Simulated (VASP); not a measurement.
System: FeF2, 6 atoms in the cell.

Method: r²SCAN, plane waves, PAW potentials of the _GW family (VASP).

Cutoff 1000 eV; orbitals from an earlier step on the same cell; potentials Fe_sv_GW F_GW; PREC = Accurate; k-mesh 4×4×6 Γ-centred; Fermi–Dirac smearing of 0.05 eV; starting moments Fe1 4, Fe2 -4 μB.

```xyz
6
Lattice="4.7000 0.0000 0.0000 0.0000 4.7000 0.0000 0.0000 0.0000 3.3100" Properties=species:S:1:pos:R:3:forces:R:3 pbc="T T T" pressure_GPa=-1.88
Fe    0.0000    0.0000    0.0000    0.0000    0.0000    0.0000
Fe    2.3500    2.3500    1.6550    0.0000    0.0000    0.0000
F     1.4100    1.4100    0.0000   -0.0253   -0.0253    0.0000
F     3.2900    3.2900    0.0000    0.0253    0.0253    0.0000
F     3.7600    0.9400    1.6550   -0.0253    0.0253    0.0000
F     0.9400    3.7600    1.6550    0.0253   -0.0253    0.0000
```

Forces are in eV/Å.

```
Largest force        : 0.036 eV/Å on F3 and F4 and F5 and F6
Free energy TOTEN    : -58.0947 eV
Energy (σ→0)         : -58.0947 eV
Smearing term TS     : 0.0 meV/atom
Net moment           : 0.00 μB
Gap on the mesh      : 1.26 eV
Valence electrons    : 60
Irreducible k-points : 24
```

VASP prints the stress at a fixed plane-wave basis, so it holds the Pulay stress of this cutoff.

A gap read on the mesh is an upper bound of this method's gap, since the mesh can miss a band edge. The k-mesh is modest, so these values aren't fully converged in k. One magnetic order was tried; another may lie lower. Potentials made with PBE were used with another functional. Semilocal functionals give gaps that mostly lie well below measured ones.

The VASP run behind this (6 atoms in its input) needed 22 min of wall time on one MPI rank (processor not recorded). Launch command: `vasp_std`. The host was shared, so the time is rough.
